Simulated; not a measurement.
## Dy2B: competing structures

All numbers below come from DFT PBE, scalar-relativistic, plane waves, PAW, and for the lanthanide a 4f-in-core norm-conserving potential. Settings: cutoff 630 eV, Γ-centred meshes spaced at most about 0.3 Å⁻¹, and about 0.25 Å⁻¹ or finer for metals (2π included), Gaussian smearing. No spin polarisation.

Energies over the elements count from the elements' standard structures at the same level, with no fitted energy shifts.

These are static total energies at zero pressure. Only the structures computed here compete, so a lower one can exist. For metals, differences of a few meV/atom aren't resolved.

Invented guesses were relaxed alike, and ends that match in structure were merged. ΔE counts from the first row. Coordination counts B atoms around Dy (those within 1.25 times the shortest such distance or 1.15 times the sum of covalent radii, 1.27 where that leaves under three; a plus sign parts nearer from farther groups; the shortest distance is added where it exceeds 1.18 times the sum of covalent radii; a slash parts the counts of unlike sites). The ends were matched against large subsets of the Crystallography Open Database and the Materials Project, so a missing match doesn't prove that a structure is unreported.

| # | reached from | type and space group | atoms | Å³/atom | coordination | ΔE (meV/atom) | gap on mesh (eV) | in databases |
| --- | --- | --- | --- | --- | --- | --- | --- | --- |
| 1 | PbF2 type (Fm-3m) | anti-fluorite, Fm-3m (No. 225) | 3 | 21.7 | Dy 4 | 0 | 0.00 | no match |
| 2 | VTe2 type (P-3m1) | anti-cadmium iodide, P-3m1 (No. 164) | 3 | 25.5 | Dy 3 | 3 | 0.00 | no match |
| 3 | ErTe2 type (P4/nmm) | P4/nmm (No. 129) | 6 | 21.0 | Dy 4/1+4 | 55 | 0.00 | no match |
| 4 | YbCo2 type (Fd-3m) | cubic Laves (C15), Fd-3m (No. 227) | 6 | 24.0 | Dy 6 from 3.4 Å | 1538 | 0.00 | no match |

The first two are tied within the noise. The first: Space group Fm-3m (No. 225), cubic, a = 6.388 Å. Dy is surrounded by 4 B at 2.77 Å and 6 Dy at 3.19 Å; B is surrounded by 8 Dy at 2.77 Å. Its energy over the elements is +0.07 eV/atom. A positive value: parting into the elements would lower its energy. An observed structure of this formula, if there is one, may be missing.

```cif
data_structure
_symmetry_space_group_name_H-M 'Fm-3m'
_symmetry_Int_Tables_number 225
_cell_length_a 6.3876
_cell_length_b 6.3876
_cell_length_c 6.3876
_cell_angle_alpha 90.000
_cell_angle_beta 90.000
_cell_angle_gamma 90.000
_cell_volume 260.62
loop_
_atom_site_label
_atom_site_type_symbol
_atom_site_symmetry_multiplicity
_atom_site_Wyckoff_symbol
_atom_site_fract_x
_atom_site_fract_y
_atom_site_fract_z
_atom_site_occupancy
Dy1 Dy 8 c 0.25000 0.25000 0.75000 1
B1 B 4 a 0.00000 0.00000 0.00000 1
```

The second: Space group P-3m1 (No. 164), trigonal, a = 3.718 Å, c = 6.396 Å. Dy is surrounded by 3 B at 2.57 Å, 9 Dy at 3.54–3.72 Å and 3 Dy at 4.18 Å; around B lie 6 Dy at 2.57 Å. Counting B atoms around Dy, the first has Dy 4 and the second has Dy 3. Cells relaxed within their symmetry can be saddle points.

```cif
data_structure
_symmetry_space_group_name_H-M 'P-3m1'
_symmetry_Int_Tables_number 164
_cell_length_a 3.7179
_cell_length_b 3.7179
_cell_length_c 6.3960
_cell_angle_alpha 90.000
_cell_angle_beta 90.000
_cell_angle_gamma 120.000
_cell_volume 76.56
loop_
_atom_site_label
_atom_site_type_symbol
_atom_site_symmetry_multiplicity
_atom_site_Wyckoff_symbol
_atom_site_fract_x
_atom_site_fract_y
_atom_site_fract_z
_atom_site_occupancy
Dy1 Dy 2 d 0.66667 0.33333 0.78025 1
B1 B 1 a 0.00000 0.00000 0.00000 1
```

Some candidate types were left out of the draw beforehand, so a known form may be missing.

The lanthanide is trivalent by construction, without f bands, f moments or other valences. The reference runs of the other elements, and any phases without the lanthanide, used 420 eV, which shifts energies against them by under 10 meV/atom. The lanthanide's reference is the lowest of its hcp, dhcp and fcc cells.
